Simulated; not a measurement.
Level of theory: DFT PBE, scalar-relativistic, plane waves, PAW. Cutoff 420 eV, Γ-centred meshes of about 0.25 Å⁻¹ or finer for metals and 0.3 Å⁻¹ for insulators (2π included), Gaussian smearing. No spin polarisation. Cell and atoms relax within the symmetry of the start, first on a coarse mesh.

One candidate of a structure search for BeZn3Se4 was built on the sites of a database cell of VCu3S4 (P-43m), with a guessed size:

```
CELL_PARAMETERS angstrom
5.59901 0.00000 0.00000
0.00000 5.59901 0.00000
0.00000 0.00000 5.59901
ATOMIC_POSITIONS crystal
Be 0.00000 0.00000 0.00000
Zn 0.50000 0.00000 0.00000
Zn 0.00000 0.50000 0.00000
Zn 0.00000 0.00000 0.50000
Se 0.23720 0.23720 0.23720
Se 0.23720 0.76280 0.76280
Se 0.76280 0.76280 0.23720
Se 0.76280 0.23720 0.76280
```

Problem. Where does the relaxation end?

Solution. It goes from P-43m at 21.9 Å³/atom to P-43m at 24.8 Å³/atom. Conventional cell: a = 5.835 Å. Be has 4 Se at 2.35 Å and 6 Zn at 2.92 Å; Zn is surrounded by 4 Se at 2.47 Å and 2 Be at 2.92 Å; Se has 1 Be at 2.35 Å and 3 Zn at 2.47 Å.

```
Be Zn Se
1.0
     5.83495    0.00000    0.00000
     0.00000    5.83495    0.00000
     0.00000    0.00000    5.83495
Be Zn Se
1 3 4
Direct
  0.00000 0.00000 0.00000
  0.50000 0.00000 0.00000
  0.00000 0.50000 0.00000
  0.00000 0.00000 0.50000
  0.23281 0.23281 0.23281
  0.23281 0.76719 0.76719
  0.76719 0.76719 0.23281
  0.76719 0.23281 0.76719
```

Problem. How far does this end lie above the lowest BeZn3Se4 cell of the search, and what is that cell?

Solution. It lies 108 meV/atom above the lowest cell, which is no proven ground state. Space group I-42m (No. 121), tetragonal, a = 5.595 Å, c = 11.155 Å. Around Be lie 4 Se at 2.26 Å; Zn on a site of symmetry -4 has 4 Se at 2.47 Å; around Zn on a site of symmetry -42m lie 4 Se at 2.49 Å; Se is surrounded by 1 Be at 2.26 Å and 3 Zn at 2.47–2.49 Å. Counting Se atoms around Be and Zn (those within 1.25 times the shortest such distance or 1.15 times the sum of covalent radii), the guess's end and the lowest cell both have Be 4, Zn 4. The lowest cell has 21.8 Å³/atom and a gap of 1.74 eV on its mesh, against a gap of 1.37 eV for the guess's end.

Kohn–Sham gaps at this level usually fall short of measured ones. The guess's end is held by its symmetry and can be a saddle point. Some types were kept out of the candidates beforehand, so the set may lack a known form.

Cost: 3 of the runs behind this (PBE cell relaxation; inputs of 8 atoms) needed 20 s to 4.1 min of wall time each, on one thread of Intel Xeon at 2.7 GHz. Launch command: `dft run input.yaml --threads 1 --pin off --max-ram 2560MiB --backend cpu --events-out ev --progress --plain --runs-dir out`. The hosts were shared, so the times are rough. The program was a development build.
